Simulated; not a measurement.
# Ba2FeReO6: the cost of one run

Computed with an electronic-structure code (DFT PBE, scalar-relativistic, plane waves, PAW, unless a step's input says otherwise).

## Step 1: The starting structure

The structure is cubic, space group Fm-3m (No. 225). Conventional cell: a = 8.159 Å, b = 8.159 Å, c = 8.159 Å, α = 90.00°, β = 90.00°, γ = 90.00°. Ba (site symmetry -43m) has 12 O at 2.89 Å as nearest neighbours. Fe (site symmetry m-3m) is surrounded by 6 O at 2.10 Å. Re (site symmetry m-3m) has 6 O at 1.98 Å as nearest neighbours. O (site symmetry 4mm) is surrounded by 1 Re at 1.98 Å and 1 Fe at 2.10 Å.

As a file:

```xyz
10
Lattice="0.0000 4.0797 4.0797 4.0797 0.0000 4.0797 4.0797 4.0797 0.0000" Properties=species:S:1:pos:R:3 pbc="T T T"
Ba    2.0398    2.0398    2.0398
Ba    6.1195    6.1195    6.1195
Fe    0.0000    0.0000    0.0000
Re    4.0797    4.0797    4.0797
O     4.0797    6.0635    4.0797
O     4.0797    2.0958    4.0797
O     6.0635    4.0797    4.0797
O     4.0797    4.0797    2.0958
O     2.0958    4.0797    4.0797
O     4.0797    4.0797    6.0635
```

(A quick probe on a coarse mesh, which set the mesh and smearing, is not shown.)

## Step 3: A loose first relaxation

Input file input.yaml:

```yaml
crystal:
  lattice:
    - [0.0, 4.0796711311, 4.0796711311]
    - [4.0796711311, 0.0, 4.0796711311]
    - [4.0796711311, 4.0796711311, 0.0]
  atoms:
    - { symbol: Ba, position: [0.25, 0.25, 0.25] }
    - { symbol: Ba, position: [0.75, 0.75, 0.75] }
    - { symbol: Fe, position: [0.0, 0.0, 0.0], spin: 3.87 }
    - { symbol: Re, position: [0.5, 0.5, 0.5], spin: -0.6 }
    - { symbol: O, position: [0.743139, 0.256861, 0.743139] }
    - { symbol: O, position: [0.256861, 0.743139, 0.256861] }
    - { symbol: O, position: [0.256861, 0.743139, 0.743139] }
    - { symbol: O, position: [0.256861, 0.256861, 0.743139] }
    - { symbol: O, position: [0.743139, 0.256861, 0.256861] }
    - { symbol: O, position: [0.743139, 0.743139, 0.256861] }
basis:
  ecutwfc: 420
kpoints:
  mp_grid: { grid: [4, 4, 4] }
hamiltonian:
  xc: pbe
scf:
  occupations: { method: gaussian, width: 0.1 }
  lower_state_search: "off"
output:
  forces: true
  stress: true
  eigenvalues: true
  populations: true
magnetization:
  spin_polarized: true
relax:
  adjacent_minimum: "off"
  f_tol: 0.04
  max_steps: 70
  cell: { stress_tol: 0.4 }
```

Launch:

```
$ dft run input.yaml --threads 1 --pin off --max-ram 2560MiB --backend cpu --events-out ev --progress --plain --runs-dir out
```

Q: Estimate wall time and peak memory on 1 thread of AMD EPYC 9B45 (Zen 5), shared host.

About 16 s, with a peak of 0.56 GiB.
